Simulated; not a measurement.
TiPt: from a trial structure to a relaxed crystal

Theory: DFT PBE, scalar-relativistic, plane waves, PAW. Cutoff 420 eV, Γ-centred k mesh, Gaussian smearing, no spin polarisation in the final step.

TiPt was placed on the nickel arsenide structure type (P6_3/mmc, No. 194), with Ti in place of Ni, Pt in place of As, at a guessed volume.

```xyz
4
Lattice="3.6339 0.0000 0.0000 -1.8169 3.1470 0.0000 0.0000 0.0000 5.1913" Properties=species:S:1:pos:R:3 pbc="T T T"
Ti    0.0000    0.0000    0.0000
Ti    0.0000    0.0000    2.5956
Pt    0.0000    2.0980    1.2978
Pt    1.8169    1.0490    3.8935
```

Cell and atoms relax at zero pressure; the relaxation can't lower the symmetry of the start. After a coarse first stage the cell is made exact in the group found at 0.06 Å.

Formation energies are uncorrected and refer to the elements' standard structures at the same level.

(1) Which crystal results?

(2) What are its volume, energy, density and gap?

Results:

(1) It keeps P6_3/mmc (No. 194), but not the shape of the type it started on. Conventional cell: a = 3.407 Å, c = 6.977 Å. Around Ti lie 6 Pt at 2.63 Å; around Pt lie 6 Ti at 2.63 Å.

Space group P6_3/mmc (No. 194). a = 3.407 Å, b = 3.407 Å, c = 6.977 Å, α = 90.00°, β = 90.00°, γ = 120.00°
| atom | site | symmetry | x | y | z |
| --- | --- | --- | --- | --- | --- |
| Ti | 2a | -3m. | 0.0000 | 0.0000 | 0.0000 |
| Pt | 2c | -6m2 | 0.3333 | 0.6667 | 0.2500 |

(2) The volume per atom is 17.53 Å³ and the density is 11.51 g/cm³. The energy over the elements is -0.64 eV/atom and the gap on the 18×18×8 mesh is 0 eV (a metal).

The final run used a 18×18×8 mesh on its 4-atom cell and 0.10 eV smearing. For metals, differences of a few meV/atom aren't resolved. Spin–orbit coupling is left out. Symmetry constrained the relaxation, so the result can be a saddle point.

Cost: 3 runs of about 2.3 core-minutes in all, on Arm Neoverse V2 (shared hosts).